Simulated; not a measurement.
## RbCu$_{3}$S$_{2}$: reading a single point

```yaml
crystal:
  lattice:
    - [-0.00634, 3.85990, -0.00459]
    - [7.27240, -1.94187, -0.00150]
    - [3.10963, 0.00393, -7.57915]
  atoms:
    - { symbol: Rb, position: [0.13300, 0.27227, 0.95888] }
    - { symbol: Rb, position: [0.87469, 0.73157, 0.04252] }
    - { symbol: Cu, position: [0.59915, 0.18717, 0.36671] }
    - { symbol: Cu, position: [0.41376, 0.81456, 0.63143] }
    - { symbol: Cu, position: [0.69227, 0.38077, 0.57339] }
    - { symbol: Cu, position: [0.32188, 0.62803, 0.42880] }
    - { symbol: Cu, position: [0.05282, 0.11766, 0.59955] }
    - { symbol: Cu, position: [0.94503, 0.87644, 0.40241] }
    - { symbol: S, position: [0.47315, 0.95405, 0.25153] }
    - { symbol: S, position: [0.52936, 0.05184, 0.74823] }
    - { symbol: S, position: [0.18801, 0.38482, 0.32582] }
    - { symbol: S, position: [0.81238, 0.61661, 0.67413] }
```

Single point with LDA, collinear spin. Cutoff 420 eV, PAW datasets, 5×3×3 (shifted by 0.5, 0.5, 0 steps) k mesh, fermi-dirac filling (width 0.1 eV).

The state carries no moments; the state need not be the lowest.

**Formation energy.** -0.52 eV an atom against the elements' usual phases (free molecules for gases, crystals otherwise, with no correction for O₂ or N₂), so it is bound against them; other compounds may still compete. Relaxing would lower it.
**Forces.** The largest is on Cu7: 0.50 eV/Å, components (0.06, 0.32, 0.38). It makes 160° with the line to a nearest neighbour, S10 at 2.20 Å, pointing away from it.
**Electronic structure.** The gap on the k mesh is 1.13 eV; the mesh may miss the band edges, so the true gap of this level can be smaller.
**Contacts.** Cu–S at 2.17 Å: least valence density 0.66 e/Å³ and ELF 0.37 there. Cu–Cu at 2.51 Å: least valence density 0.28 e/Å³ and ELF 0.20 there. Rb–S at 3.25 Å: least valence density 0.10 e/Å³ and ELF 0.06 there, a closed-shell (ionic or weak) contact. These are pseudo-fields; inside the PAW spheres they differ from the all-electron ones.
**Stress.** The pressure is -1.5 GPa (compression positive), so with the atoms held at these fractions the cell would first shrink. The principal stresses -2.3, -2.1, -0.1 GPa differ, so its shape would change too.

Origin: a strained cell with displaced atoms, so it need not be a known compound. Caveats: an odd or shifted mesh can miss the band edges, so this level's true gap may be smaller.

Timing: the run behind this (12 atoms in its input) needed 1.7 min of wall time on 2 threads (processor not recorded). The program was a development build.
